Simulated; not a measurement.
**What a trial cell of Cd3C relaxes into**

The calculation used DFT PBE, scalar-relativistic, plane waves, PAW. Cutoff 420 eV, Γ-centred k mesh, Gaussian smearing, no spin polarisation in the final step.

Cd3C was placed on the Na3As structure type (P6_3/mmc, No. 194), with C in place of As, Cd in place of Na, at a guessed volume.

```
Cd C
1.0
     4.94697    0.00000    0.00000
    -2.47349    4.28421    0.00000
     0.00000    0.00000    8.64249
Cd C
6 2
Direct
  0.00000 0.00000 0.25000
  0.00000 0.00000 0.75000
  0.33333 0.66667 0.58330
  0.66667 0.33333 0.08330
  0.33333 0.66667 0.91670
  0.66667 0.33333 0.41670
  0.33333 0.66667 0.25000
  0.66667 0.33333 0.75000
```

Cell and atoms relax at zero pressure; the relaxation can't lower the symmetry of the start. After a coarse first stage the cell is made exact in the group found at 0.06 Å.

The zero of energy is the elements' standard structures at the same level; no fitted shifts are applied.

(1) Which crystal results?

(2) What are its volume, energy, density and gap?

Answers

(1) It keeps P6_3/mmc (No. 194). The result has the Na3As structure. Conventional cell: a = 4.801 Å, c = 7.500 Å. Cd on Wyckoff site b (2 atoms of the primitive cell) has 3 C at 2.77 Å and 6 Cd at 3.11 Å; around Cd on Wyckoff site f (4 atoms of the primitive cell) lie 1 C at 2.34 Å; around C lie 2 Cd at 2.34 Å.

Space group P6_3/mmc (No. 194). a = 4.801 Å, b = 4.801 Å, c = 7.500 Å, α = 90.00°, β = 90.00°, γ = 120.00°
```csv
atom,site,symmetry,x,y,z
Cd,2b,-6m2,0.0000,0.0000,0.2500
Cd,4f,3m.,0.3333,0.6667,0.5625
C,2c,-6m2,0.3333,0.6667,0.2500
```

(2) The volume per atom is 18.72 Å³, the density is 7.75 g/cm³ and the energy over the elements is 1.07 eV/atom. The gap on the 9×9×6 mesh is 0 eV (a metal).

The final run used a 9×9×6 mesh on its 8-atom cell and 0.10 eV smearing. The k mesh leaves about 4 meV/atom of noise in metals. Symmetry constrained the relaxation, so the result can be a saddle point.

Run times: 5 timed runs behind this (inputs of 2 to 8 atoms) took 2.5 s to 5.8 min of wall time each (median 17 s), on one thread (processor not recorded). Among them: PBE single point, 17 s; PBE cell relaxation (2 runs), 2.6 to 5.8 min each. Launch command of the longest: `dft run input.yaml --threads 1 --pin off --max-ram 2560MiB --backend cpu --events-out ev --progress --plain --runs-dir out`. Each time covers all that its run computed. The program was a development build.
